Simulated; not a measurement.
Suppose SrZrO2 takes space group P6/mmm (No. 191), with Sr on 2d; Zr on 2c; O on 4h.

These are results of DFT PBE, scalar-relativistic, plane waves, PAW, not measurements. Cutoff 420 eV, Γ-centred mesh, Gaussian smearing, no spin polarisation.

Energies over the elements count from the elements' standard structures at the same level (O₂ as a molecule), with no fitted energy shifts.

Question: Predict the relaxed structure.

Answer:

Space group P6/mmm (No. 191). a = 6.671 Å, b = 6.671 Å, c = 8.414 Å, α = 90.00°, β = 90.00°, γ = 120.00°
| atom | site | symmetry | x | y | z |
| --- | --- | --- | --- | --- | --- |
| Sr | 2d | -6m2 | 0.3333 | 0.6667 | 0.5000 |
| Zr | 2c | -6m2 | 0.3333 | 0.6667 | 0.0000 |
| O | 4h | 3m. | 0.3333 | 0.6667 | 0.2301 |

Around Sr lie 2 O at 2.27 Å; Zr has 2 O at 1.94 Å; O is surrounded by 1 Zr at 1.94 Å and 1 Sr at 2.27 Å. Another local minimum with the same sites may exist.

Question: Where does its energy lie, and is it a metal?

Answer: The energy over the elements is −1.35 eV/atom. The gap on the 6×6×6 mesh of the 8-atom cell is 0 eV (a metal).

The last run used Gaussian smearing of 0.10 eV. The cell is a metal run without spin, though a test with spin on the coarse mesh kept 2.2 μB a cell, so a magnetic state probably lies lower. A structure relaxed within its symmetry needn't be a true minimum. Another cell of SrZrO2 relaxed alike, in P4/mmm, lies 1.31 eV/atom lower, so this cell isn't the stable form at this level.

Wall-clock times, where recorded: PBE single point (2 runs, 8 atoms), 9.8 to 24 s each; PBE cell relaxation (3 runs, 4 to 8 atoms), 1.8 to 3.8 min each. They ran on one thread of Arm Neoverse V1. Launch command: `dft run input.yaml --threads 1 --pin off --max-ram 2560MiB --backend cpu --events-out ev --progress --plain --runs-dir out`. This isn't a like-for-like benchmark. The hosts were shared, and the program was a development build.
